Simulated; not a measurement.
All numbers below come from DFT PBE, scalar-relativistic, plane waves, PAW. Settings: cutoff 420 eV, Γ-centred meshes spaced at most about 0.3 Å⁻¹, and about 0.25 Å⁻¹ or finer for metals (2π included), Gaussian smearing. Spin is collinear in cells that carry moments; the others ran without spin or lost their moments.

Temperature and zero-point effects are left out.

Question: Order these relaxed structures of HRh3 by energy, lowest first, with the energy over the lowest of them.
1.
(no moments)
```xyz
8
Lattice="4.3078 0.0000 0.0000 -2.1539 3.7307 0.0000 0.0000 0.0000 5.9026" Properties=species:S:1:pos:R:3 pbc="T T T"
H     0.0000    2.4871    1.4756
H     2.1539    1.2436    4.4269
Rh    0.0000    0.0000    1.4756
Rh    0.0000    0.0000    4.4269
Rh    0.0000    2.4871    3.1576
Rh    2.1539    1.2436    0.2063
Rh    0.0000    2.4871    5.6963
Rh    2.1539    1.2436    2.7450
```

2.
(parallel moments up to 0.7 μB)
```xyz
4
Lattice="-2.4394 2.4394 2.4394 2.4394 -2.4394 2.4394 2.4394 2.4394 -2.4394" Properties=species:S:1:pos:R:3 pbc="T T T"
H     0.0000    0.0000    0.0000
Rh    2.4394    0.0000    0.0000
Rh    0.0000    2.4394    0.0000
Rh    0.0000    0.0000    2.4394
```

Answer: 1 (0 meV/atom), 2 (881 meV/atom). Forms: cell 1 P6_3/mmc; cell 2 Im-3m. Counting Rh atoms around H (those within 1.25 times the shortest such distance or 1.15 times the sum of covalent radii, 1.27 where that leaves under three): cell 1 has H 2; cell 2 has H 6. Both come from invented guesses. Even the lowest of the cells shown lies +0.34 eV/atom against the elements.

With hydrogen, zero-point motion can shift such differences by 10 meV/atom or more. The magnetic state reached may not be the lowest. Cells relaxed within their symmetry can be saddle points. Some types were kept out of the candidates beforehand, so the set may lack a known form.
